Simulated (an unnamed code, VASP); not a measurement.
**Mo in VASP and in the unnamed code**

Contents of INCAR:

```
SYSTEM = Mo
ALGO = Normal ; EDIFF = 1E-6
EDIFFG = -0.04 ; ENCUT = 600
GGA = PE ; IBRION = 2
ISIF = 3 ; ISMEAR = 0
LASPH = .True. ; LCHARG = .False.
LREAL = .False. ; LWAVE = .False.
NELM = 100 ; NSW = 90
PREC = Accurate ; SIGMA = 0.1
```

Contents of KPOINTS:

```
k-points
0
Gamma
  6 6 6
  0 0 0
```

Contents of POSCAR:

```
Mo
1.0
    1.6450638003      0.9497780279      3.9392101751
   -1.6450638003      0.9497780279      3.9392101751
    0.0000000000     -1.8995560559      3.9392101751
Mo
2
Direct
    0.0577000000      0.0577000000      0.0577000000
    0.9423000000      0.9423000000      0.9423000000
```

Input for the unnamed code:

```yaml
crystal:
  lattice:
    - [1.6450638003, 0.9497780279, 3.9392101751]
    - [-1.6450638003, 0.9497780279, 3.9392101751]
    - [0.0, -1.8995560559, 3.9392101751]
  atoms:
    - { symbol: Mo, position: [0.0577, 0.0577, 0.0577] }
    - { symbol: Mo, position: [0.9423, 0.9423, 0.9423] }
basis:
  ecutwfc: 420
kpoints:
  mp_grid: { grid: [6, 6, 6] }
hamiltonian:
  xc: pbe
scf:
  occupations: { method: gaussian, width: 0.1 }
  lower_state_search: "off"
output:
  forces: true
  stress: true
  eigenvalues: true
relax:
  adjacent_minimum: "off"
  f_tol: 0.04
  max_steps: 70
  cell: { stress_tol: 0.4 }
```

Alike in both runs: task relaxation of cell and atoms; functional PBE; k mesh 6 × 6 × 6; occupations gaussian, width 0.1 eV; no spin polarisation.

|  | VASP | unnamed code |
| --- | --- | --- |
| version | VASP 6.6.1 | unnamed code |
| potentials or method | VASP PAW PBE potentials, release 64 (Mo_sv) | scalar-relativistic, plane waves, PAW |
| plane-wave cutoff (eV) | 600 | 420 |
| valence electrons in the cell | 28 | 28 |

|  | VASP | unnamed code | unnamed code less VASP |
| --- | --- | --- | --- |
| gap on the k mesh at the Fermi level, each at its own relaxed structure (eV) | none | none | - |
| relaxed volume (Å³/atom) | 16.20 | 16.40 | +0.204 |
| relaxed cell length with the largest relative difference (Å) | 4.492 | 5.181 | +0.6889 |
| energy change over the relaxation (meV/atom) | -17942 | -16162 | +1780.1 |

A gap of «none» marks a metal or a gap that the smearing closes. One of these differences is far larger than is usual between the two programs; its cause wasn't traced.

Caveats: the k mesh is coarse (spacing up to 0.38 Å⁻¹), so the values aren't converged.
